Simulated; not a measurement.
## LaN in the zincblende structure

Level of theory: DFT, r²SCAN, scalar-relativistic, no spin polarisation; plane waves to 500 eV with PAW datasets, 8×8×8 k-mesh, Gaussian smearing of 0.05 eV; PAW files: the program's generated set soft_2.

```
La N
1.0
     0.00000    2.80237    2.80237
     2.80237    0.00000    2.80237
     2.80237    2.80237    0.00000
La N
1 1
Direct
  0.00000 0.00000 0.00000
  0.25000 0.25000 0.25000
```

The start was a prototype's sites filled with these elements. The Crystallography Open Database lists the compound in space group Fm-3m (rock salt), so this is a trial structure.

The cell has space group F-43m (read at 0.01 Å). In it the stress is 0.00, 0.00, 0.00, 0.00, 0.00, 0.00 GPa and the largest force component 0.000 eV/Å. Each change below starts from this cell, without further relaxation. Stress is in GPa, positive in compression, in the order xx, yy, zz, yz, xz, xy; energies are counted from the cell above.

Q: What happens when atom 1 (La) is moved by 0.20 Å along y?

A: The energy changes by 103.7 meV per cell, and the force on it along the shift is -1.050 eV/Å (−F/u = 5.25 eV/Å²). Stress: 1.46, 0.42, 1.46, 0.00, 2.83, 0.00. The gap on the mesh goes from 1.51 eV to 1.45 eV.
```
atom  Fx (eV/Å)      Fy     Fz
 La1      0.000  -1.050  0.000
  N2      0.000   1.050  0.000
```
In a harmonic crystal the energy would rise by −½F·u = ½ × 5.25 × 0.20² eV = 105.0 meV, which matches.

Q: What stress follows from an engineering strain of 2 % in yz, atoms carried along?

A: 0.01, 0.03, 0.03, -0.79, 0.00, 0.00 GPa; the energy changes by 2.2 meV per cell. The gap on the mesh goes from 1.51 eV to 1.50 eV.
```tsv
atom	Fx (eV/Å)	Fy	Fz
La1	0.069	0.000	0.000
N2	-0.069	0.000	0.000
```
The change of the stress over the strain gives a clamped-atom stiffness of about 39 GPa for this component.
In a harmonic crystal the energy would rise by V(½Cε² − σ₀ε), with σ₀ the stress of the unstrained cell, = 2.2 meV, which matches.

Q: All atoms and the cell are disturbed at random:
```xyz
2
Lattice="-0.0251 2.8384 2.7863 2.7757 0.0045 2.7567 2.7669 2.7999 0.0134" Properties=species:S:1:pos:R:3 pbc="T T T"
La    0.0954   -0.0665    0.1704
N     1.2840    1.4772    1.2187
```
Give the energy change, the stress and the forces.

A: 409.0 meV per cell; stress 6.09, 6.69, 3.55, 2.41, -1.65, 6.99 GPa. The gap on the mesh goes from 1.51 eV to 1.03 eV.
```tsv
atom	Fx (eV/Å)	Fy	Fz
La1	-0.594	0.156	-1.784
N2	0.594	-0.156	1.784
```

Semilocal functionals underestimate band gaps, commonly by a third or more. No spin–orbit coupling, a notable omission for heavy elements.

Time and hardware: 4 timed runs behind this (r2SCAN single point; inputs of 2 atoms) took 7.1 to 16 s of wall time each, on 2 threads of Arm Neoverse V1. Launch command: `dft run input.yaml --threads 2 --pin off --max-ram 2662MiB --backend cpu --events-out ev --progress --plain --runs-dir out`. The hosts were shared with other jobs. The program was a development build.
